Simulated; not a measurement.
Ge:

```xyz
1
Lattice="-1.6084 1.6084 1.8732 1.6084 -1.6084 1.8732 1.6084 1.6084 -1.8732" Properties=species:S:1:pos:R:3 pbc="T T T"
Ge    0.0000    0.0000    1.8732
```

The cell was built by a generator and needn't be a form met in nature.

```yaml
Program: an electronic-structure code
Task: relaxation of cell and atoms
Functional: BLYP
Dispersion: D3(BJ)
Potentials_or_basis: built-in PAW
Cutoff: "420 eV (not typed: the program's choice for these potentials)"
k_mesh: 12 × 12 × 12
Occupations: fermi-dirac, width 0.05 eV
Spin: no spin polarisation
```

At the start: volume 19.38 Å³/atom.

How do energy, volume and symmetry change on relaxing?

It ends after 16 steps and the volume is 23.60 Å³/atom (+21.8 %); space group I4/mmm (No. 139, to 0.05 Å).

Step by step:
| step | energy change (eV) | largest force (eV/Å) | volume (Å³) |
| --- | --- | --- | --- |
| 1 | 0.0000 | 0.0000 | 19.38 |
| 2 | -0.0010 | 0.0000 | 19.67 |
| 3 | -0.0011 | 0.0000 | 19.77 |
| 4 | -0.0046 | 0.0000 | 20.23 |
| 5 | -0.2061 | 0.0000 | 22.98 |
| 6 | -0.2145 | 0.0000 | 24.41 |
| 7 | -0.2382 | 0.0000 | 23.90 |
| 8 | -0.2432 | 0.0000 | 23.68 |
| 9 | -0.2436 | 0.0000 | 23.59 |
| 10 | -0.2437 | 0.0000 | 23.60 |
| 11 | -0.2437 | 0.0000 | 23.61 |
| 12 | -0.2464 | 0.0000 | 23.61 |
| 13 | -0.2466 | 0.0000 | 23.61 |
| 14 | -0.2466 | 0.0000 | 23.61 |
| 15 | -0.2466 | 0.0000 | 23.60 |
| 16 | -0.2466 | 0.0000 | 23.60 |

Final structure:
```xyz
1
Lattice="-1.6844 1.6844 2.0797 1.6844 -1.6844 2.0797 1.6844 1.6844 -2.0797" Properties=species:S:1:pos:R:3 pbc="T T T"
Ge    0.0000    0.0000    2.0797
```

Caveat: the volume moved by over 15 %; the plane-wave basis is chosen anew once the cell has moved, so the energies of steps on either side of that aren't comparable; pairwise dispersion overbinds metals, which lowers pressure and volume; the PAW data sets come from PBE, with cores solved anew for the run's functional, which leaves a small shift of forces and pressure.

Cost: the BLYP+D3(BJ) cell relaxation behind this took 22 s of wall time on 2 threads of Arm Neoverse V2, with a peak memory of 0.33 GiB. Launch command: `dft run input.yaml --threads 2 --pin off --max-ram 5632MiB --backend cpu --events-out ev --progress --plain --runs-dir out`. The host was shared, and the program was a development build.
